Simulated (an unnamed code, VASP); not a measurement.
# TlBr in VASP and in the unnamed code

File POSCAR:

```
TlBr
1.0
    3.8948680000      0.0000000000      0.0000000000
    0.0000000000      3.8948680000      0.0000000000
    0.0000000000      0.0000000000      3.8948680000
Tl Br
1 1
Direct
    0.0000000000      0.0000000000      0.0000000000
    0.5000000000      0.5000000000      0.5000000000
```

The input INCAR.step1:

```
SYSTEM = TlBr
  PREC = Accurate
  ENCUT = 520
  ISMEAR = -1
  SIGMA = 0.1
  LREAL = .FALSE.
  LASPH = .TRUE.
  NELM = 80
  NBANDS = 17
  GGA = PE
  ALGO = Normal
  EDIFF = 1E-4
  LWAVE = .TRUE.
  LCHARG = .FALSE.
```

File INCAR.step2:

```
SYSTEM = TlBr
  PREC = Accurate
  ENCUT = 520
  EDIFF = 1E-6
  ISMEAR = -1
  SIGMA = 0.1
  LREAL = .FALSE.
  LASPH = .TRUE.
  NELM = 80
  ALGO = Normal
  ISIF = 2
  LWAVE = .FALSE.
  LCHARG = .FALSE.
  METAGGA = R2SCAN
  LMIXTAU = .TRUE.
  NBANDS = 17
  ISTART = 1
```

File KPOINTS:

```
regular mesh
0
G
  7 7 7
  0 0 0
```

Input for the unnamed code:

```yaml
crystal:
  lattice:
    - [3.894868, 0.0, 0.0]
    - [0.0, 3.894868, 0.0]
    - [0.0, 0.0, 3.894868]
  atoms:
    - { symbol: Tl, position: [0.0, 0.0, 0.0] }
    - { symbol: Br, position: [0.5, 0.5, 0.5] }
  symmetry: { tolerance: 0.0003 }
kpoints:
  mp_grid: { grid: [7, 7, 7], shift: [0, 0, 0] }
  band_path:
    path:
      - [0.0, 0.0, 0.0]
      - [0.0, 0.5, 0.0]
      - [0.5, 0.5, 0.0]
      - [0.0, 0.0, 0.0]
      - [0.5, 0.5, 0.5]
      - [0.0, 0.5, 0.0]
      - [0.5, 0.5, 0.5]
      - [0.5, 0.5, 0.0]
    npoints: 8
magnetization:
  spin_polarized: false
scf:
  occupations: { method: fermi_dirac }
  lower_state_search: "off"
  max_iter: 200
hamiltonian:
  pseudopotentials: { kind: paw }
  xc: r2scan
basis:
  ecutwfc: 500
  fft_grid_basis: typed
output:
  forces: true
  stress: true
  eigenvalues: true
  bader: true
  populations: true
  elf: true
  write_potential: true
  volumetric_format: npy
  dos:
    e_range: [-12, 8]
    de: 0.05
    projected: { site_lists: { Br: [Br], Tl: [Tl] } }
checkpoint:
  read: saved_state
```

The cell was built by a generator and needn't be a form met in nature.

Alike in both runs: task single point; functional r2SCAN; k mesh 7 × 7 × 7; no spin polarisation.

|  | VASP | unnamed code |
| --- | --- | --- |
| version | VASP 6.6.1 | unnamed code |
| potentials or method | VASP PAW PBE potentials, release 64 (Tl_d, Br) | PAW plane waves |
| plane-wave cutoff (eV) | 520 | 500 |
| occupations | fermi-dirac, width 0.1 eV | fermi-dirac |
| valence electrons in the cell | 20 | 20 |

```csv
,VASP,unnamed code,unnamed code less VASP
pressure (GPa),2.3,2.3,+0.03
```

Caveats: the PAW data sets were made with another functional, which shifts forces and pressure a little (VASP); spin-orbit coupling is left out, which as a rule narrows the gap of such compounds by several tenths of an eV; an odd mesh through Γ misses points on the zone boundary, where band edges often lie. r2SCAN opens gaps a little over a GGA but as a rule still falls short of measured ones.
